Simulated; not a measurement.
Theory: DFT PBE, scalar-relativistic, plane waves, PAW. All cells share a 420 eV cutoff and Γ-centred k meshes spaced at most about 0.3 Å⁻¹ (about 0.25 or finer for metals, 2π included). No spin polarisation.

Temperature and zero-point effects are left out.

Compare these two cells of Zr2Al3N, each relaxed at this level.

A. Space group P6/mmm (No. 191), hexagonal, a = 5.274 Å, c = 6.790 Å. Zr is surrounded by 1 N at 1.90 Å, 1 Zr at 2.98 Å, 6 Al at 3.03 Å and 1 Zr at 3.81 Å; Al is surrounded by 4 Al at 2.64 Å and 4 Zr at 3.03 Å; N has 2 Zr at 1.90 Å.

B. Space group P-4m2 (No. 115), tetragonal, a = 2.817 Å, c = 12.850 Å. Around Zr lie 4 Zr at 2.82 Å and 4 Al at 2.94–2.96 Å; Al on a site of symmetry 2mm has 4 N at 2.35 Å, 1 Al at 2.49 Å, 4 Al at 2.82 Å and 2 Zr at 2.94 Å; Al on a site of symmetry -4m2 has 4 Al at 2.82 Å and 4 Zr at 2.96 Å; N is surrounded by 8 Al at 2.35 Å and 4 N at 2.82 Å.

Problem. Which would you expect to be lower, and how large is the difference?

Solution. A is lower, by 230 meV/atom. A has space group P6/mmm (No. 191), 27.3 Å³/atom and no gap on its mesh; B has space group P-4m2 (No. 115), 17.0 Å³/atom and no gap. Counting Al or Zr atoms around N (for each partner element, those within 1.25 times its shortest distance or 1.15 times the sum of covalent radii, where it is the nearest in units of that sum or under 1.3; the shortest distance is added where it is long for a bond), A has N 2 and B has N 8 from 2.4 Å. The lower one is the more open, so pressure narrows the difference. Both come from invented guesses. The lowest form computed isn't among them: it has space group Cmmm (No. 65), 17.3 Å³/atom and lies 196 meV/atom below the best shown.

Cells relaxed within their symmetry can be saddle points. Some structure types and database cells were kept out of the candidates from the start, so a known form may be missing.
